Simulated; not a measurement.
# NiCl2, rutile type: two electronic states of one cell

Aim: solve NiCl2, rutile type (a borrowed structure type, volume estimated) from each of its saved states, at one geometry and mesh, and see which is lowest and how they differ.

Computed, not measured: unnamed code, DFT, PBE, with U_eff = 4.06 eV on Ni d, plane waves, PAW.

**1. The cell**

The structure is tetragonal, space group P4_2/mnm (No. 136). Conventional cell: a = 5.559 Å, b = 5.559 Å, c = 3.654 Å, α = 90.00°, β = 90.00°, γ = 90.00°. Ni (site symmetry mmm) has 6 Cl at 2.39 Å as nearest neighbours. Around Cl (site symmetry m2m) lie 3 Ni at 2.39 Å.

Its coordinates follow in the input file.

The states: A, Ni1 up, Ni2 down (collinear spin); B, Ni1 up, Ni2 up (collinear spin). Each run reads its own saved solution as saved_state.

**2. State A: the run**

The input, input.yaml:

```yaml
crystal:
  lattice:
    - [5.55920365, 0.0, 0.0]
    - [0.0, 5.55920365, 0.0]
    - [0.0, 0.0, 3.65435184]
  atoms:
    - { symbol: Ni, position: [0.0, 0.0, 0.0], spin: 2.0 }
    - { symbol: Ni, position: [0.5, 0.5, 0.5], spin: -2.0 }
    - { symbol: Cl, position: [0.304, 0.304, 0.0] }
    - { symbol: Cl, position: [0.696, 0.696, 0.0] }
    - { symbol: Cl, position: [0.804, 0.196, 0.5] }
    - { symbol: Cl, position: [0.196, 0.804, 0.5] }
kpoints:
  mp_grid: { grid: [4, 4, 7], shift: [0, 0, 0] }
  band_path:
    path:
      - [0.0, 0.0, 0.0]
      - [0.0, 0.5, 0.0]
      - [0.5, 0.5, 0.0]
      - [0.0, 0.0, 0.0]
      - [0.0, 0.0, 0.5]
      - [0.0, 0.5, 0.5]
      - [0.5, 0.5, 0.5]
      - [0.0, 0.0, 0.5]
      - [0.0, 0.5, 0.0]
      - [0.0, 0.5, 0.5]
      - [0.5, 0.5, 0.0]
    npoints: 6
magnetization:
  spin_polarized: true
scf:
  occupations: { method: fermi_dirac, width: 0.0187 }
  lower_state_search: "off"
  max_iter: 200
hamiltonian:
  pseudopotentials: { kind: paw }
  xc: pbe
  hubbard:
    projectors: all-electron-ortho-atomic
    sites: [{ species: Ni, l: d, u_eff: 4.06 }]
basis:
  ecutwfc: 420
  fft_grid_basis: typed
output:
  forces: true
  stress: true
  eigenvalues: true
  bader: true
  populations: true
  elf: true
  write_potential: true
  volumetric_format: npy
  dos:
    e_range: [-12, 8]
    de: 0.05
    projected: { site_lists: { Cl: [Cl], Ni: [Ni] } }
checkpoint:
  read: saved_state
```

**4. State B: the run**

Changes to input.yaml since step 2:

```diff
@@ -7,3 +7,3 @@
     - { symbol: Ni, position: [0.0, 0.0, 0.0], spin: 2.0 }
-    - { symbol: Ni, position: [0.5, 0.5, 0.5], spin: -2.0 }
+    - { symbol: Ni, position: [0.5, 0.5, 0.5], spin: 2.0 }
     - { symbol: Cl, position: [0.304, 0.304, 0.0] }
@@ -14,16 +14,2 @@
   mp_grid: { grid: [4, 4, 7], shift: [0, 0, 0] }
-  band_path:
-    path:
-      - [0.0, 0.0, 0.0]
-      - [0.0, 0.5, 0.0]
-      - [0.5, 0.5, 0.0]
-      - [0.0, 0.0, 0.0]
-      - [0.0, 0.0, 0.5]
-      - [0.0, 0.5, 0.5]
-      - [0.5, 0.5, 0.5]
-      - [0.0, 0.0, 0.5]
-      - [0.0, 0.5, 0.0]
-      - [0.0, 0.5, 0.5]
-      - [0.5, 0.5, 0.0]
-    npoints: 6
 magnetization:
```

(Steps that only read results are left out.)

What does the calculation give? Wanted: for each run, free energy; largest site moment; size of the net moment; gap; pressure; largest force.

The runs gave:

| state | free energy (meV/atom) | largest site moment (μB) | size of the net moment (μB/cell) | gap (eV) | pressure (GPa) | largest force (eV/Å) | SCF cycles |
| --- | --- | --- | --- | --- | --- | --- | --- |
| A | 0.0 | 1.58 | 0.00 | 1.94 | 3.5 | 0.04 | 12 |
| B | 23.9 | 1.64 | 4.00 | 1.50 | 4.2 | 0.04 | 10 |

What this shows: State A lies lowest, 23.9 meV per atom under state B. Gaps that take in a band path and gaps read on the mesh alone aren't sampled alike. At the same volume their pressures differ by 0.7 GPa. Every run converged, so convergence alone does not show that a state is the lowest.

Caveats: gaps of Fe, Co and Ni magnets can come out low on these datasets.

Timing: of two timed runs behind this (inputs of 6 atoms), the shorter took 52 s of wall time and the longer 70 s, on one thread (processor not recorded). The program was a development build.
